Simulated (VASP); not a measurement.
CeO:

```
Ce O
1.0
     0.00000    2.63318    2.63318
     2.63318    0.00000    2.63318
     2.63318    2.63318    0.00000
Ce O
1 1
Direct
  0.00000 0.00000 0.00000
  0.25000 0.25000 0.25000
```

The cell comes from a database or a generator and needn't be the stable form of this composition.

Base run:

```yaml
Program: VASP 6.6.1
Functional: PBEsol
Potentials_or_basis: VASP PAW PBE potentials, release 64 (Ce, O)
Cutoff: 520 eV
k_mesh: 6 × 6 × 6
Occupations: gaussian, width 0.05 eV
Spin: collinear spin, ferromagnetic start
Starting_moments: "[1.0, 0.0] μB"
Hubbard_terms: Ce f U = 5 eV
```

Its results: band gap on the k mesh none (metal or under the smearing width); pressure 18.4 GPa; net moment 1.49 μB per cell; site moments Ce +1.15; O -0.04 μB.

Task: The run is repeated on the same cell with these changes: functional from PBEsol to PBE; further incar settings from ALGO = Normal; EDIFF = 1e-06; NBANDS = 20 to ALGO = Fast; EDIFF = 1e-07. What comes out?

Result: Band gap on the k mesh none (metal or under the smearing width); pressure 22.3 GPa; net moment 0.96 μB per cell; site moments Ce +0.90; O -0.04 μB.

Caveats: the magnetic or orbital state may not be the lowest; spin-orbit coupling is left out, which moves the levels of the heavy elements; the PAW data sets were made with another functional, which shifts forces and pressure a little (some runs).

Not every run made on this cell is shown here.

Wall times with 2 atoms in the input: PBEsol+U single point, 22 s; PBE+U single point, 90 s. They ran on one MPI rank of Intel Xeon 6975P-C (Granite Rapids). Launch command: `mpirun -np 1 vasp_std > vasp.out`. This isn't a like-for-like benchmark. The hosts were shared with other jobs, which can slow a run.
